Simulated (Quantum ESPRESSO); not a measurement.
# ZnSe (Stilleite): zone-centre phonons, part 2 of 4

Which modes does ZnSe (Stilleite) have at the zone centre?

Quantum ESPRESSO 7.5; DFT LDA, scalar-relativistic, plane waves, PseudoDojo norm-conserving pseudopotentials.

So far. Step 2 (A probe with smearing): A gap of 1.0 eV opens on this mesh, so the crystal is taken as an insulator; the start stands at -3.5 GPa. Step 4 (Self-consistent run for the response): The cell stands at -0.002 GPa, close enough for phonons.

## Step 5: Linear response at Γ

At q = 0 one unit cell holds all displacements; symmetry groups them into irreducible representations that are solved one by one. The response to a field gives ε∞ and the Born charges, which polar modes need.

ph.in reads:

```
phonons
&inputph
   prefix = 'x'
   outdir = './tmp'
   fildyn = 'g.dyn'
   tr2_ph = 1.0d-18
   epsil = .true.
/
0.000000000000 0.000000000000 0.000000000000
```

Launch:

```sh
OMP_NUM_THREADS=1 mpirun -n 4 ph.x -nk 4 -in ph.in > ph.out
```

The program printed:

```text
[banners, grids, parts of the stress and lines that vanish by symmetry left out]
[banner, memory and clock lines left out]
Program PHONON v.7.5

     ./tmp/x.save/

     IMPORTANT: XC functional enforced from input :
     Exchange-correlation= PW
                           (   1   4   0   0   0   0   0)
     Any further DFT definition will be discarded
     Please, verify this is what you really want

     G-vector sticks info

     Reading collected, re-writing distributed wavefunctions in ./tmp/

     Number and degeneracy of irreps per q-point
       N         xq(1)         xq(2)         xq(3)   N irreps
       1   0.000000000   0.000000000   0.000000000       2
        3   3

     Calculation of q =    0.0000000   0.0000000   0.0000000

     phonons

     bravais-lattice index     =            2
     lattice parameter (alat)  =      10.5194  a.u.
     unit-cell volume          =     291.0136 (a.u.)^3
     number of atoms/cell      =            2
     number of atomic types    =            2
     kinetic-energy cut-off    =      95.0000  Ry
     charge density cut-off    =     380.0000  Ry
     convergence threshold     =      1.0E-18
     beta                      =       0.7000
     number of iterations used =            4
     Exchange-correlation= PW
                           (   1   4   0   0   0   0   0)

     celldm(1)=   10.51940  celldm(2)=    0.00000  celldm(3)=    0.00000
     celldm(4)=    0.00000  celldm(5)=    0.00000  celldm(6)=    0.00000

     crystal axes: (cart. coord. in units of alat)
               a(1) = ( -0.5000  0.0000  0.5000 )
               a(2) = (  0.0000  0.5000  0.5000 )
               a(3) = ( -0.5000  0.5000  0.0000 )

     reciprocal axes: (cart. coord. in units 2 pi/alat)
               b(1) = ( -1.0000 -1.0000  1.0000 )
               b(2) = (  1.0000  1.0000  1.0000 )
               b(3) = ( -1.0000  1.0000 -1.0000 )

     Atoms inside the unit cell:

     Cartesian axes

     site n.  atom      mass           positions (alat units)
        1  Zn     65.3800   tau(    1) = (    0.00000    0.00000    0.00000  )
        2  Se     78.9710   tau(    2) = (   -0.25000    0.25000    0.25000  )

     Computing dynamical matrix for
                    q = (   0.0000000   0.0000000   0.0000000 )

     25 Sym.Ops. (with q -> -q+G )

     G cutoff = 1065.1383  (  36325 G-vectors)     FFT grid: ( 48, 48, 48)
     number of k points=    29
                       cart. coord. in units 2pi/alat
        k(    1) = (   0.0000000   0.0000000   0.0000000), wk =   0.0039062
        k(    2) = (  -0.1250000   0.1250000  -0.1250000), wk =   0.0312500
        k(    3) = (  -0.2500000   0.2500000  -0.2500000), wk =   0.0312500
        [... further k-points left out ...]

     PseudoPot. # 1 for Zn read from file:
     ./pseudo/Zn.upf
     Pseudo is Norm-conserving + core correction, Zval = 20.0
     Using radial grid of 1296 points,  6 beta functions with:
                l(1) =   0
                l(2) =   0
                l(3) =   1
                l(4) =   1
                l(5) =   2
                l(6) =   2

     PseudoPot. # 2 for Se read from file:
     ./pseudo/Se.upf
     Pseudo is Norm-conserving + core correction, Zval = 16.0
     Using radial grid of 1198 points,  6 beta functions with:
                l(1) =   0
                l(2) =   0
                l(3) =   1
                l(4) =   1
                l(5) =   2
                l(6) =   2

     Mode symmetry, T_d (-43m)  point group:

     Electric field:
     Dielectric constant
     Born effective charges as d Force / d E

     Atomic displacements:
     There are    2 irreducible representations

     Representation     1      3 modes -  To be done

     Representation     2      3 modes -  To be done

     Alpha used in Ewald sum =   2.8000

     Electric Fields Calculation

      iter #   1   av.it.:   7.9
      thresh= 1.000E-02 alpha_mix =  0.700 |ddv_scf|^2 =  5.516E-08

      iter #   2   av.it.:  16.8
      thresh= 2.349E-05 alpha_mix =  0.700 |ddv_scf|^2 =  4.381E-09

      iter #   3   av.it.:  16.6
      thresh= 6.619E-06 alpha_mix =  0.700 |ddv_scf|^2 =  1.556E-10

      iter #   4   av.it.:  16.7
      thresh= 1.247E-06 alpha_mix =  0.700 |ddv_scf|^2 =  2.212E-12

      iter #   5   av.it.:  16.4
      thresh= 1.487E-07 alpha_mix =  0.700 |ddv_scf|^2 =  7.829E-14

      iter #   6   av.it.:  16.9
      thresh= 2.798E-08 alpha_mix =  0.700 |ddv_scf|^2 =  2.903E-16

      iter #   7   av.it.:  17.2
      thresh= 1.704E-09 alpha_mix =  0.700 |ddv_scf|^2 =  7.823E-18

      iter #   8   av.it.:  17.6
      thresh= 2.797E-10 alpha_mix =  0.700 |ddv_scf|^2 =  2.379E-20

     End of electric fields calculation

          Dielectric constant in cartesian axis

          (       8.348481907       0.000000000       0.000000000 )
          (       0.000000000       8.348481907       0.000000000 )
          (       0.000000000       0.000000000       8.348481907 )

          Effective charges (d Force / dE) in cartesian axis without acoustic sum rule applied (asr)

           atom    1  Zn    Mean Z*:        1.97900
      Ex  (        1.97900        0.00000       -0.00000 )
      Ey  (        0.00000        1.97900        0.00000 )
      Ez  (       -0.00000        0.00000        1.97900 )
           atom    2  Se    Mean Z*:       -2.03014
      Ex  (       -2.03014        0.00000       -0.00000 )
      Ey  (        0.00000       -2.03014       -0.00000 )
      Ez  (       -0.00000       -0.00000       -2.03014 )

          Effective charges Sum: Mean:       -0.05114
             -0.05114        0.00000       -0.00000
              0.00000       -0.05114       -0.00000
             -0.00000        0.00000       -0.05114

          Effective charges (d Force / dE) in cartesian axis with asr applied:
           atom    1  Zn    Mean Z*:        2.00457
      E*x (        2.00457        0.00000       -0.00000 )
      E*y (        0.00000        2.00457        0.00000 )
      E*z (       -0.00000        0.00000        2.00457 )
           atom    2  Se    Mean Z*:       -2.00457
      E*x (       -2.00457        0.00000        0.00000 )
      E*y (       -0.00000       -2.00457       -0.00000 )
      E*z (        0.00000       -0.00000       -2.00457 )

     Representation #   1 modes #   1   2   3

     Self-consistent Calculation

      iter #   1   av.it.:  10.2
      thresh= 1.000E-02 alpha_mix =  0.700 |ddv_scf|^2 =  4.040E-06

      iter #   2   av.it.:  16.8
      thresh= 2.010E-04 alpha_mix =  0.700 |ddv_scf|^2 =  9.569E-07

      iter #   3   av.it.:  16.4
      thresh= 9.782E-05 alpha_mix =  0.700 |ddv_scf|^2 =  5.877E-10

      iter #   4   av.it.:  16.6
      thresh= 2.424E-06 alpha_mix =  0.700 |ddv_scf|^2 =  8.658E-12

      iter #   5   av.it.:  16.9
      thresh= 2.942E-07 alpha_mix =  0.700 |ddv_scf|^2 =  2.570E-13

      iter #   6   av.it.:  16.9
      thresh= 5.070E-08 alpha_mix =  0.700 |ddv_scf|^2 =  2.955E-15

[...]
End of self-consistent calculation

     Convergence has been achieved

     Representation #   2 modes #   4   5   6

     Self-consistent Calculation

[...]
iter #   3   av.it.:  16.9
      thresh= 8.364E-05 alpha_mix =  0.700 |ddv_scf|^2 =  2.308E-09

      iter #   4   av.it.:  17.5
      thresh= 4.805E-06 alpha_mix =  0.700 |ddv_scf|^2 =  2.993E-10

      iter #   5   av.it.:  17.2
      thresh= 1.730E-06 alpha_mix =  0.700 |ddv_scf|^2 =  1.352E-12

      iter #   6   av.it.:  17.6
      thresh= 1.163E-07 alpha_mix =  0.700 |ddv_scf|^2 =  6.174E-15

      iter #   7   av.it.:  17.4
      thresh= 7.857E-09 alpha_mix =  0.700 |ddv_scf|^2 =  1.868E-16

      iter #   8   av.it.:  17.8
      thresh= 1.367E-09 alpha_mix =  0.700 |ddv_scf|^2 =  1.756E-18

      iter #   9   av.it.:  17.8
      thresh= 1.325E-10 alpha_mix =  0.700 |ddv_scf|^2 =  5.443E-20

     End of self-consistent calculation

     Convergence has been achieved

     Number of q in the star =    1
     List of q in the star:
          1   0.000000000   0.000000000   0.000000000

          Dielectric constant in cartesian axis

          (       8.348481907       0.000000000       0.000000000 )
          (       0.000000000       8.348481907       0.000000000 )
          (       0.000000000       0.000000000       8.348481907 )

          Effective charges (d Force / dE) in cartesian axis without acoustic sum rule applied (asr)

           atom    1  Zn    Mean Z*:        1.97900
      Ex  (        1.97900        0.00000       -0.00000 )
      Ey  (        0.00000        1.97900        0.00000 )
      Ez  (       -0.00000        0.00000        1.97900 )
           atom    2  Se    Mean Z*:       -2.03014
      Ex  (       -2.03014        0.00000       -0.00000 )
      Ey  (        0.00000       -2.03014       -0.00000 )
      Ez  (       -0.00000       -0.00000       -2.03014 )

          Effective charges Sum: Mean:       -0.05114
             -0.05114        0.00000       -0.00000
              0.00000       -0.05114       -0.00000
             -0.00000        0.00000       -0.05114

          Effective charges (d Force / dE) in cartesian axis with asr applied:
           atom    1  Zn    Mean Z*:        2.00457
      E*x (        2.00457        0.00000       -0.00000 )
      E*y (        0.00000        2.00457        0.00000 )
      E*z (       -0.00000        0.00000        2.00457 )
           atom    2  Se    Mean Z*:       -2.00457
      E*x (       -2.00457        0.00000        0.00000 )
      E*y (       -0.00000       -2.00457       -0.00000 )
      E*z (        0.00000       -0.00000       -2.00457 )

     Diagonalizing the dynamical matrix

     q = (    0.000000000   0.000000000   0.000000000 )

 **************************************************************************
     freq (    1) =      -0.048099 [THz] =      -1.604415 [cm-1]
     freq (    2) =      -0.048099 [THz] =      -1.604415 [cm-1]
     freq (    3) =      -0.048099 [THz] =      -1.604415 [cm-1]
     freq (    4) =       6.573812 [THz] =     219.278753 [cm-1]
     freq (    5) =       6.573812 [THz] =     219.278753 [cm-1]
     freq (    6) =       6.573812 [THz] =     219.278753 [cm-1]
 **************************************************************************

     Mode symmetry, T_d (-43m)  point group:

     freq (   1-   3) =         -1.6  [cm-1]   --> T_2  G_15 P_4   I+R
     freq (   4-   6) =        219.3  [cm-1]   --> T_2  G_15 P_4   I+R
```

Elapsed: 8.4 min, on 4 MPI ranks of Arm Neoverse V1, shared host; 34 min of CPU time.

Numbers from this step:

```yaml
miss_of_the_charge_sum_rule: 0.05114 e
largest_acoustic_frequency_at_the_zone_centre_before_the_sum_rule: -1.6 cm⁻¹
highest_optical_zone_centre_mode_no_lo_to_term: 219.3 cm⁻¹
lowest_optical_zone_centre_mode: 219.3 cm⁻¹
mean_high_frequency_dielectric_constant: 8.348
largest_born_charge_in_size_third_of_the_trace: 2.030 e
```

Born charge (rows field, columns displacement), before the sum rule (e), principal values of the symmetric part by kind of site:

```
atom  atoms with these values    low  middle   high   mean
 Zn1                        1   1.98    1.98   1.98   1.98
 Se2                        1  -2.03   -2.03  -2.03  -2.03
```

In full for Zn1:

```
1.98 0.00 0.00
0.00 1.98 0.00
0.00 0.00 1.98
```

High-frequency dielectric tensor:

```
8.35 0.00 0.00
0.00 8.35 0.00
0.00 0.00 8.35
```

The acoustic modes at Γ come out as far as 1.6 cm⁻¹ from zero, where they should vanish, a small numerical error; the Born charges miss their sum rule by 0.051 e, too much: mesh or cutoff is short for the field response.

## Step 6: Zone-centre analysis

A rigid shift of the crystal must cost nothing, but grids and finite bases break this; the acoustic sum rule is imposed before the matrix is diagonalised again. With Born charges the intensities follow, and the static dielectric tensor.

dynmat.in reads:

```
&input
   fildyn = 'g.dyn'
   asr = 'simple'
   fileig = 'dynmat.eig'
   lperm = .true.
/
```

Launch:

```sh
dynmat.x -in dynmat.in > dynmat.out
```

The program printed:

```text
[banner, memory and clock lines left out]
Program DYNMAT v.7.5

     Reading Dynamical Matrix from file g.dyn
     ...Force constants read
     ...epsilon and Z* read
     A direction for q was not specified:TO-LO splitting will be absent

     Polarizability (A^3 units)
     multiply by 0.289898 for Clausius-Mossotti correction
        25.217638    0.000000    0.000000
         0.000000   25.217638    0.000000
         0.000000    0.000000   25.217638

     IR activities are in (D/A)^2/amu units

# mode   [cm-1]    [THz]      IR
    1      0.00    0.0000    0.0000
    2      0.00    0.0000    0.0000
    3      0.00    0.0000    0.0000
    4    219.28    6.5739    2.5919
    5    219.28    6.5739    2.5919
    6    219.28    6.5739    2.5919

Electronic dielectric permittivity tensor (relative, adimensional)
         8.348482    0.000000    0.000000
         0.000000    8.348482    0.000000
         0.000000    0.000000    8.348482

 ... with zone-center polar mode contributions
        11.014419    0.000000    0.000000
         0.000000   11.014419    0.000000
         0.000000    0.000000   11.014419
```

It took 0.45 s on 1 thread.

Read from the output:

| Property | Result |
| --- | --- |
| mean static dielectric constant | 11.01 |

Unit eigenvectors of the mass-weighted matrix after the sum rule; no LO-TO term. Modes at Γ, with each element's share of the kinetic energy:

```
mode  frequency (cm⁻¹)  symmetry  Zn %  Se %
   1               0.0  acoustic    45    55
   2               0.0  acoustic    45    55
   3               0.0  acoustic    45    55
   4             219.3        T2    55    45
   5             219.3        T2    55    45
   6             219.3        T2    55    45
```

Displacements in mode 4 (219.3 cm⁻¹), the largest set to 1:
```
Zn1  0.00  1.00  0.00
Se2  0.00 -0.83  0.00
```

Degenerate modes summed, no LO-TO term. Lines of the infrared spectrum (strongest = 100):

```
position (cm⁻¹)  lines merged  label  IR intensity, relative
            219             3     T2                     100
```

Static dielectric tensor (ions relaxed, fixed cell):

```
11.01  0.00  0.00
 0.00 11.01  0.00
 0.00  0.00 11.01
```

The rule moves no optical mode by more than 0.1 cm⁻¹.

## Step 7: The LO-TO splitting (1 0 0)

A longitudinal polar mode sets up a macroscopic field that stiffens it; the term hangs on the direction from which q goes to zero.

dynmat.in reads:

```
&input
   fildyn = 'g.dyn'
   asr = 'simple'
   fileig = 'dynmat.eig'
   q(1) = 1.0
   q(2) = 0.0
   q(3) = 0.0
/
```

Launch:

```sh
dynmat.x -in dynmat.in > dynmat.out
```

The program printed:

```text
[banner, memory and clock lines left out]
Program DYNMAT v.7.5

     Reading Dynamical Matrix from file g.dyn
     ...Force constants read
     ...epsilon and Z* read

     Polarizability (A^3 units)
     multiply by 0.289898 for Clausius-Mossotti correction
        25.217638    0.000000    0.000000
         0.000000   25.217638    0.000000
         0.000000    0.000000   25.217638

     IR activities are in (D/A)^2/amu units

# mode   [cm-1]    [THz]      IR
    1      0.00    0.0000    0.0000
    2      0.00    0.0000    0.0000
    3      0.00    0.0000    0.0000
    4    219.28    6.5739    2.5919
    5    219.28    6.5739    2.5919
    6    251.87    7.5509    2.5919
```

It took 0.45 s on 1 thread.

Numbers from this step:

* highest mode moved by the LO-TO term: 251.9 cm⁻¹

Zone-centre frequencies as printed; negative means imaginary. Modes:

```
mode  frequency (cm⁻¹)
   1                 0
   2                 0
   3                 0
   4             219.3
   5             219.3
   6             251.9
```

The field moves one mode, from 219 to 252 cm⁻¹; the others stay.

## Step 8: Self-consistent run for the response, volume × 0.94

Bonds stiffen under compression, so frequencies follow the volume; the atoms are not relaxed anew.

scf.in reads:

```
&control
   calculation = 'scf'
   prefix = 'x'
   outdir = './tmp'
   pseudo_dir = './pseudo'
   tprnfor = .true.
   tstress = .true.
/
&system
   ibrav = 2
   celldm(1) = 10.30466071
   nat = 2
   ntyp = 2
   ecutwfc = 95.0
   occupations = 'fixed'
   nbnd = 20
/
&electrons
   conv_thr = 1.0d-12
   mixing_beta = 0.7
   electron_maxstep = 100
/
ATOMIC_SPECIES
 Zn     65.3800  Zn.upf
 Se     78.9710  Se.upf
ATOMIC_POSITIONS crystal
 Zn     0.000000000   0.000000000   0.000000000
 Se     0.250000000   0.250000000   0.250000000
K_POINTS automatic
 8 8 8 0 0 0
```

Launch:

```sh
OMP_NUM_THREADS=1 mpirun -n 4 pw.x -nk 4 -in scf.in > scf.out
```

The program printed:

```text
[banners, grids, parts of the stress and lines that vanish by symmetry left out]
[banner, memory and clock lines left out]
Program PWSCF v.7.5

[...]
kinetic-energy cutoff     =      95.0000  Ry
     charge density cutoff     =     380.0000  Ry
     scf convergence threshold =      1.0E-12
[...]
Exchange-correlation= SLA  PW   NOGX NOGC
                           (   1   4   0   0   0   0   0)
[...]
24 Sym. Ops. (no inversion) found
[...]
number of k points=    29
[...]
End of self-consistent calculation
[...]
highest occupied, lowest unoccupied level (ev):     9.9572   11.4700
!    total energy              =    -660.30109566 Ry
[...]
convergence has been achieved in  10 iterations
[...]
atom    1 type  1   force =     0.00000000    0.00000000    0.00000000
     atom    2 type  2   force =     0.00000000    0.00000000    0.00000000
     Total force =     0.000000     Total SCF correction =     0.000000
[...]
total   stress  (Ry/bohr**3)                   (kbar)     P=       52.05
[...]
XML data file, charge density, pseudopotentials, collected wavefunctions
```

Run time: 14 s. Hardware: 4 MPI ranks.

This step gave:

- volume per atom: 20.27 Å³
- pressure: 5.205 GPa
- gap on the k-mesh: 1.513 eV

(Part 2 of 4 ends here.)

[Host names and launcher messages were left out of these logs when they were recorded.]

[Logs are printed without paths, hosts, clocks, repeated set-up lines and the standing remarks that a program may print on its own settings, such as how far it seeks lower states.]

[Hosts, paths, dates, database ids (printed as entryN), source tags and the programs' standing remarks are cut or masked in the printed files.]
